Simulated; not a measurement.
# AgBr: band gap under strain

How does strain move the band edges of rocksalt AgBr, and do the functionals agree on it? States: +4.0 % strain along [111] alone; -1.0 % biaxial strain in x and y, free along z.

Program: an electronic-structure code. PAW datasets, plane waves. Calculated at 0 K for a non-magnetic cell.

## 1. The cell

The unstrained cell was relaxed with r2SCAN; in each strained cell the atoms were relaxed again with r2SCAN. Names of k-points are those of the unstrained zone, where strain can split equivalent points. First state: +4.0 % strain along [111] alone.

It is trigonal, R-3m (No. 166); a = 4.091 Å, c = 10.422 Å in the conventional setting, 25.17 Å³ an atom. Near Ag stand 6 Br at 2.93 Å; near Br stand 6 Ag at 2.93 Å.

The structure in full:

```cif
data_structure
_symmetry_space_group_name_H-M 'P 1'
_symmetry_Int_Tables_number 1
_cell_length_a 4.2007
_cell_length_b 4.2007
_cell_length_c 4.2007
_cell_angle_alpha 58.278
_cell_angle_beta 58.278
_cell_angle_gamma 58.278
_cell_volume 50.35
loop_
_atom_site_label
_atom_site_type_symbol
_atom_site_fract_x
_atom_site_fract_y
_atom_site_fract_z
_atom_site_occupancy
Ag1 Ag 0.00000 0.00000 0.00000 1
Br1 Br 0.50000 0.50000 0.50000 1
```

From earlier runs on the unstrained cell: PBE 0.68 eV, r2SCAN 1.29 eV, HSE06 2.03 eV; a = 5.785 Å.

## 2. +4.0 % strain along [111] alone: PBE

input.yaml

```yaml
crystal:
  lattice:
    - [0.0771395562, 2.969872912, 2.969872912]
    - [2.969872912, 0.0771395562, 2.969872912]
    - [2.969872912, 2.969872912, 0.0771395562]
  atoms:
    - { symbol: Ag, position: [0.0, 0.0, 0.0] }
    - { symbol: Br, position: [0.5, 0.5, 0.5] }
kpoints:
  mp_grid: { grid: [8, 8, 8] }
  band_path:
    path:
      - [0.0, 0.0, 0.0]
      - [0.5, 0.0, 0.5]
      - [0.625, 0.25, 0.625]
      - [0.375, 0.375, 0.75]
      - [0.5, 0.5, 0.5]
      - [0.5, 0.25, 0.75]
      - [0.0, 0.0, 0.5]
    npoints: 1
hamiltonian:
  xc: pbe
scf:
  occupations: { method: fermi_dirac, width: 0.02 }
  n_extra_bands: 4
output:
  forces: true
  stress: true
  eigenvalues: true
```

Command:

```sh
$ dft run input.yaml --threads 2 --pin off --max-ram 2211MiB --backend cpu --events-out ev --progress --plain --runs-dir out
```

The runs that follow: +4.0 % strain along [111] alone: r2SCAN; +4.0 % strain along [111] alone: HSE06; -1.0 % biaxial strain in x and y, free along z: PBE; -1.0 % biaxial strain in x and y, free along z: r2SCAN; -1.0 % biaxial strain in x and y, free along z: HSE06.

Q: Predict the outcome of this session.

The runs gave:

Least gap in eV (negative: overlap), with the change from the unstrained cell in brackets:

| state | volume change (%) | PBE | r2SCAN | HSE06 |
| --- | --- | --- | --- | --- |
| +4.0 % strain along [111] alone | +4.0 | 0.67 (-0.01) | 1.27 (-0.02) | 2.02 (-0.01) |
| -1.0 % biaxial strain in x and y, free along z | -1.0 | 0.61 (-0.07) | 1.23 (-0.06) | 1.96 (-0.07) |

In words: With HSE06, of the states in the table -1.0 % biaxial strain in x and y, free along z shifts the gap most, by -0.073 eV. PBE and HSE06 differ by 1.35 eV on the unstrained gap, and by at most 0.01 eV on its change: PBE follows the response to strain far better than the gap itself.

Wall-clock times with 2 atoms in the input: PBE single point (3 runs), 0.84 to 1.5 s each; r2SCAN single point (3 runs), 2 to 4 s each; HSE06 single point (3 runs), 42 to 53 s each. They ran on 2 threads of Arm Neoverse V2. Each time covers all that its run computed. The hosts were shared, so the times are rough. The program was a development build.
